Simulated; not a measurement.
# LaBi: from a first guess to the relaxed zincblende type

First guess:

```
CELL_PARAMETERS angstrom
0.00000 3.21951 3.21951
3.21951 0.00000 3.21951
3.21951 3.21951 0.00000
ATOMIC_POSITIONS crystal
La 0.00000 0.00000 0.00000
Bi 0.25000 0.25000 0.25000
```

Theory: DFT, PBE, PAW with the program's default frozen-core files, scalar-relativistic.

Cell and atoms relax within the symmetry of the start on a 10×10×10 k mesh with 0.05 eV Fermi–Dirac smearing.

The start is built from a prototype, known or not as a phase of this compound; the cutoff is 420 eV.

No spin–orbit coupling, which matters for the heavy atoms here.

Question: What is the pressure of the first guess?

Answer: 29.0 GPa.

Question: What does it relax to?

Answer: a = 7.407 Å, b = 7.407 Å, c = 7.407 Å, α = 90.00°, β = 90.00°, γ = 90.00° (conventional cell), 50.80 Å³ per atom:
```cif
data_structure
_symmetry_space_group_name_H-M 'F-43m'
_symmetry_Int_Tables_number 216
_cell_length_a 7.4074
_cell_length_b 7.4074
_cell_length_c 7.4074
_cell_angle_alpha 90.000
_cell_angle_beta 90.000
_cell_angle_gamma 90.000
_cell_volume 406.44
loop_
_atom_site_label
_atom_site_type_symbol
_atom_site_symmetry_multiplicity
_atom_site_Wyckoff_symbol
_atom_site_fract_x
_atom_site_fract_y
_atom_site_fract_z
_atom_site_occupancy
La1 La 4 a 0.00000 0.00000 0.00000 1
Bi1 Bi 4 d 0.25000 0.25000 0.75000 1
```

Question: How much energy does the relaxation release?

Answer: 1107 meV/atom.

Run time: the run behind this (2 atoms in its input) took 54 s (wall time) on one thread (processor not recorded). The program was a development build.
